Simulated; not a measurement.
The calculation used an electronic-structure code, DFT PBE, scalar-relativistic, plane waves, PAW. Settings: cutoff 420 eV, Γ-centred meshes spaced at most about 0.3 Å⁻¹, and about 0.25 Å⁻¹ or finer for metals (2π included), Gaussian smearing. No spin polarisation.

These are static total energies at zero pressure.

Compare these two cells of Ca2Sn2N, each relaxed at this level.

A.

```xyz
5
Lattice="3.6675 0.0000 0.0000 -1.8337 3.1761 0.0000 0.0000 0.0000 10.2128" Properties=species:S:1:pos:R:3 pbc="T T T"
Ca    1.8337    1.0587    8.9789
Ca    0.0000    2.1174    1.2340
Sn    1.8337    1.0587    4.0446
Sn    0.0000    2.1174    6.1683
N     0.0000    0.0000    0.0000
```

B.

```xyz
5
Lattice="-2.5182 2.5182 4.4031 2.5182 -2.5182 4.4031 2.5182 2.5182 -4.4031" Properties=species:S:1:pos:R:3 pbc="T T T"
Ca    2.5182    0.0000    0.0000
Ca    0.0000    2.5182    0.0000
Sn    0.0000    0.0000    2.1782
Sn    0.0000    0.0000    6.6279
N     0.0000    0.0000    4.4031
```

Task: Which form is favoured at zero pressure, and by what margin per atom?

Result: A is lower, by 56 meV/atom. A has space group P-3m1 (No. 164), 23.8 Å³/atom and no gap on its mesh; B has space group I4/mmm (No. 139), 22.3 Å³/atom and no gap. Counting Ca or Sn atoms around N (for each partner element, those within 1.25 times its shortest distance or 1.15 times the sum of covalent radii, where it is the nearest in units of that sum or under 1.3), A and B both have N 6. The lower one is the more open, so pressure narrows the difference. Both come from invented guesses. The lowest form computed isn't among them: it has space group P6_3/mmc (No. 194), 23.9 Å³/atom and lies 9 meV/atom below the best shown.

A magnetic state wasn't ruled out in cells without spin, among them P-3m1, I4/mmm. Cells relaxed within their symmetry can be saddle points. Some structure types and database cells were kept out of the candidates from the start, so a known form may be missing.
